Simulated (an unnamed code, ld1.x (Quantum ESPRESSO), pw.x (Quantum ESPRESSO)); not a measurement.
# Equation-of-state test of one ultrasoft potential (iodine)

* Element: iodine
* Generator: ld1.x (Quantum ESPRESSO) 7.5
* Type: ultrasoft
* Functional: PBEsol
* Relativity: scalar-relativistic
* Frozen core: [Kr] 4d10
* Valence charge: 7
* Reference configuration: 5s2 5p5
* Partial waves: 5s (bound): rcut 1.65, rcutus 1.95 bohr; 5s channel at 0.2 Ry: rcut 1.65, rcutus 1.95 bohr; 5p (bound): rcut 1.70, rcutus 2.30 bohr; 5p channel at 2.35 Ry: rcut 1.70, rcutus 2.30 bohr; 5d channel at -0.1 Ry: rcut 1.50, rcutus 2.10 bohr
* Local potential: all-electron potential smoothed inside 2.20 bohr (lloc = -1)
* Core correction: Bessel-smoothed model core, default radius (core density twice the valence density)
* Augmentation charge: PSQ, inside the norm-conserving radii

Atomic tests: cutoffs needed: 10 Ry and 18 Ry (the cutoffs (Ry, on a coarse ladder) from which the occupation-weighted sum of valence levels, in a spherical-Bessel basis at the reference potential, stays within 10 and 1 mRy of its value at 400 Ry); ghost test: no extra level below or beside the all-electron valence levels (s, p, d, f tested) (spherical-Bessel basis up to 400 Ry, 20 bohr box); largest excitation error: -284 meV (all-electron minus pseudo) for 5s2 5p1, out of 7 test configurations.

Crystal test: fcc I in pw.x 7.5, no spin, 11³ k-points, Fermi–Dirac smearing 0.01 Ry, cutoffs 40/320 Ry. The reference is all-electron LAPW (unnamed code) with the same functional, mesh and smearing; V0 and B0 come from Birch–Murnaghan fits to the pressures at five volumes. Errors are pseudo minus all-electron; Δ is the rms difference of the E(V) curves that follow from these fits, minima aligned, over ±6 % about the mean V0. Mesh and smearing are coarse, so the numbers serve the comparison and aren't converged zero-temperature values; the lattice is a test structure that the element need not adopt.

All-electron: a0 = 5.046 Å (V0 = 32.12 Å³/atom), B0 = 32.0 GPa.

Question: How far does the potential miss the all-electron equation of state?

Answer: mean pressure error (GPa): +0.15; a0 (Å): 5.054; a0 error (%): +0.15; B0 error (%): +0.2; Δ (meV/atom): 1.0.

```tsv
V (Å³/atom)	P all-electron (GPa)	P pseudo (GPa)
30.553	1.84	2.04
31.357	0.83	1.00
32.161	-0.04	0.11
32.965	-0.77	-0.64
33.769	-1.39	-1.28
```

Question: At the middle volume, how do free energy and pressure move when the wave cutoff is lowered (ecutrho held at 320 Ry)?

Answer:

```json
{"cutoff (Ry)": "18", "shift of F (meV/atom)": "+8.0", "shift of P (GPa)": "-0.10"}
{"cutoff (Ry)": "24", "shift of F (meV/atom)": "+3.6", "shift of P (GPa)": "-0.01"}
{"cutoff (Ry)": "32", "shift of F (meV/atom)": "+1.0", "shift of P (GPa)": "-0.02"}
```

The run at the middle volume (56 k-points, 7 iterations) took about 7.4 s on one core of a shared host (Neoverse-V2, 32 threads, 247 GiB, load 30).
